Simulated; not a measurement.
An input:

```yaml
crystal:
  lattice:
    - [1.653834659, -5.4984059606, 0.0]
    - [1.653834659, 5.4984059606, 0.0]
    - [0.0, 0.0, 4.5468944061]
  atoms:
    - { symbol: P, position: [0.0955109276, 0.9044890724, 0.9118095445] }
    - { symbol: P, position: [0.5955109276, 0.4044890724, 0.5881904555] }
    - { symbol: P, position: [0.9044890724, 0.0955109276, 0.0881904555] }
    - { symbol: P, position: [0.4044890724, 0.5955109276, 0.4118095445] }
hamiltonian:
  xc: r2scan
  pseudopotentials:
    kind: paw
    paw:
      P: "pseudopotentials/P.paw"
basis:
  ecutwfc: 500
  fft_grid_basis: typed
kpoints:
  mp_grid: { grid: [10, 10, 7], shift: [0, 0, 0] }
magnetization:
  spin_polarized: false
scf:
  occupations: { method: fermi_dirac, width: 0.3 }
  lower_state_search: "off"
output:
  stress: true
```

and its output:

```
band count auto-derived: 16 (N_el = 20.0; filled up to band 10; 14 by the electrons, moments and atoms)
Engine: dft, x86_64-unknown-linux-gnu
Pseudopotentials: kind: paw
Pseudopotential: P, paw, valence charge 5, recommended cutoff 500 eV (meta_gga) 
Functional definition: r2SCAN
  parameter k0 = 0.174
  parameter k1 = 0.065
  parameter a1 = 4.9479
  exchange = r2scan_x(k0 = k0, k1 = k1, a1 = a1)
  correlation = r2scan_c
Crystal: 4 atoms, lattice volume = 82.694 Å³
Basis set: ecut = 500 eV, 2107 PW (Γ), exchange–correlation on 180×180×144 points (64 copies of the dense FFT grid, shifted against one another)
Bands: 16, of which v1, the nominal top of the filled ones, is band 10 counted from 1 (9 counted from 0)
Symmetry: 8 space group operations
Space group: Cmce (ITA 64), of the structure as read, at distance tolerance 4.4e-5 Å
k-points: 124 of 700
Non-local potential: P, projectors of the file, l = 0: 2, l = 1: 2, l = 2: 2
PAW form: soft (Blöchl's): semilocal exchange-correlation on the pseudo side does not see the compensation charge
PAW frozen core: P, regenerated for the run's functional (the file was generated under x = pbe(κ = 0.804, μ = 0.2195149727645171), c = pbe(β = 0.06672455060314922))
PAW one-centre angular grid: P, 302 points (default); XC on 160 Gauss nodes
Initial density: superposition of atomic densities (neutral atoms: chi_scale 0, normalization atom), corrected by the library's trained network
Initial wavefunctions: pseudopotential atomic-orbital guess
Functional: x = r2scan, c = r2scan; τ floored in thin density (d = 2e-4 eV/Å³)
SCF iter   1: F=-3036.678607 eV  HF=-3036.657906 eV  |F-HF|=2.07e-2  |Δ(HF+E_count)|=         —  Δρ=4.50e-3  dr2=2.08e-2  dr2_τ=3.18e-2  ethr=1.77e-3  ⟨swp⟩=6.6  Hψ=13720  notcnv=0
SCF iter   2: F=-3036.684720 eV  HF=-3036.688025 eV  |F-HF|=3.30e-3  |Δ(HF+E_count)|=   3.01e-2  Δρ=2.78e-3  dr2=7.38e-3  dr2_τ=1.04e-4  ethr=1.04e-4  ⟨swp⟩=2.4  Hψ=4780  notcnv=0
SCF iter   3: F=-3036.686488 eV  HF=-3036.686744 eV  |F-HF|=2.56e-4  |Δ(HF+E_count)|=   1.28e-3  Δρ=3.50e-4  dr2=4.30e-4  dr2_τ=4.87e-5  ethr=3.69e-5  ⟨swp⟩=2.7  Hψ=3656  notcnv=0
SCF iter   4: F=-3036.686605 eV  HF=-3036.686679 eV  |F-HF|=7.36e-5  |Δ(HF+E_count)|=   6.53e-5  Δρ=2.34e-4  dr2=1.52e-4  dr2_τ=5.37e-6  ethr=2.15e-6  ⟨swp⟩=2.4  Hψ=3443  notcnv=0
SCF iter   5: F=-3036.686664 eV  HF=-3036.686664 eV  |F-HF|=1.93e-7  |Δ(HF+E_count)|=   1.53e-5  Δρ=6.14e-5  dr2=4.28e-6  dr2_τ=3.61e-7  ethr=7.62e-7  ⟨swp⟩=2.0  Hψ=3295  notcnv=0
SCF iter   6: F=-3036.686675 eV  HF=-3036.686675 eV  |F-HF|=5.51e-8  |Δ(HF+E_count)|=   1.10e-5  Δρ=1.63e-5  dr2=1.81e-7  dr2_τ=2.83e-8  ethr=2.14e-8  ⟨swp⟩=2.6  Hψ=3842  notcnv=0
SCF iter   7: F=-3036.686675 eV  HF=-3036.686675 eV  |F-HF|=1.12e-9  |Δ(HF+E_count)|=   9.44e-8  Δρ=4.49e-6  dr2=2.72e-8  dr2_τ=3.30e-10  ethr=5.00e-10  ⟨swp⟩=5.2  Hψ=7232  notcnv=0
SCF 1 converged in 7 iterations: F = -3036.686675 eV  dr2 = 2.72e-8
SCF converged after 7 iterations
Free energy (F): -3036.686675 eV
Harris-Foulkes:  -3036.686675 eV  (|F-HF|=1.12e-9)
Internal energy: -3036.575242 eV  (E = F + TS)
E sigma→0 (E₀):  -3036.630958 eV
Entropy (-TS):   -0.111433 eV (-27.858 meV/atom)
Fermi energy:    6.541726 eV
--- Per-component energies (eV) ---
  E_band       = -9.553139
  E_kinetic    = 279.153247
  E_local      = -343.129945  (includes V_loc(G=0)·N_el)
  E_nonlocal   = 133.136853
  E_hartree    = 99.957603
  E_xc         = -232.491682
  E_vxc        = -259.361028  (∫ρ·V_xc dr)
  E_paw        = -2303.029248  (= ΣΔE_a)
  E_vpaw       = -31.341379  (= ΣTr[D̂ρ^β])
  E_aug_tail   = 0.000002  (compensation charges beyond the density's cutoff)
  E_vtau       = 12.075662  (kinetic-family band-sum trace: ∫τ·v_τ [+ j·A + Jᵃ·Aᵃ] dr)
  E_ewald      = -669.808703
  E_core_change = -0.363369  (= ΣΔE_core)
  E_smearing   = -0.111433  (= −TS)
  E_closure    = -0.000000  (closes the sum)
  Σ components = -3036.686675   (vs F -3036.686675, Δ=0.00e0)
--- Stress (GPa, compression-positive) ---
       -0.589484       0.000000       0.000000
        0.000000       0.315387       0.000000
        0.000000       0.000000      -0.069745
  P = ⅓ Tr σ = -0.1146 GPa (-1.146 kbar)
```

Launched by

```sh
dft run input.yaml --threads 2 --pin off --max-ram 5120MiB --backend cpu --events-out ev --progress --plain --runs-dir out
```

On 2 threads of Intel(R) Xeon(R) Platinum 8488C (Sapphire Rapids) (shared host) this took about 8.7 s of wall time and 16 s of CPU time, with 0.85 GiB at the peak.
